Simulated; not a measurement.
MgGeP2, ordered on the zincblende lattice (P-4m2) with 4 atoms a cell (r2SCAN geometry), in the program:

Space group P-4m2 (No. 115). a = 3.852 Å, b = 3.852 Å, c = 5.921 Å, α = 90.00°, β = 90.00°, γ = 90.00°
```
atom  site  symmetry       x       y       z
  Mg    1a      -4m2  0.0000  0.0000  0.0000
   P    2g      2mm.  0.0000  0.5000  0.2693
  Ge    1c      -4m2  0.5000  0.5000  0.5000
```

G0W0@r2SCAN with 330 empty bands, a screening cutoff of 140 eV and a 4×4×2 mesh (PAW, contour deformation) gives 1.055 eV over the mesh points, from an r2SCAN gap of 0.575 eV; it sums over 347 bands with 343 plane waves in the screening and a wave cutoff of 500 eV. G0W0 here is at a finite number of bands, screening cutoff and k mesh, not at the basis limit. No spin polarisation. The prototype was imposed, so other structures may be more stable.

Q: Another run gave a Kohn-Sham gap of 0.575 eV and a G0W0 gap of 1.041 eV, summing over 624 bands with 633 plane waves in the screening and a wave cutoff of 500 eV. What was changed?

A: Empty bands 607, screening cutoff 210 eV. The counts of bands and plane waves show it.

Q: Estimate the gap with potentials of the kind norm-conserving.

A: 1.070 eV (+0.015 eV), from a Kohn-Sham gap of 0.572 eV.

Q: Estimate the gap with starting point HSE06.

A: 1.330 eV (+0.275 eV), from a Kohn-Sham gap of 1.052 eV.

The runs are scalar-relativistic, without spin-orbit coupling.

Time and hardware: 4 timed runs behind this (inputs of 4 atoms) needed 4.9 to 18 min of wall time each, on 2 threads of Arm Neoverse N1. Launch command: `dft run input.yaml --threads 2 --pin off --max-ram 3686MiB --backend cpu --events-out ev --progress --plain --runs-dir out`. The hosts were shared, and the program was a development build.
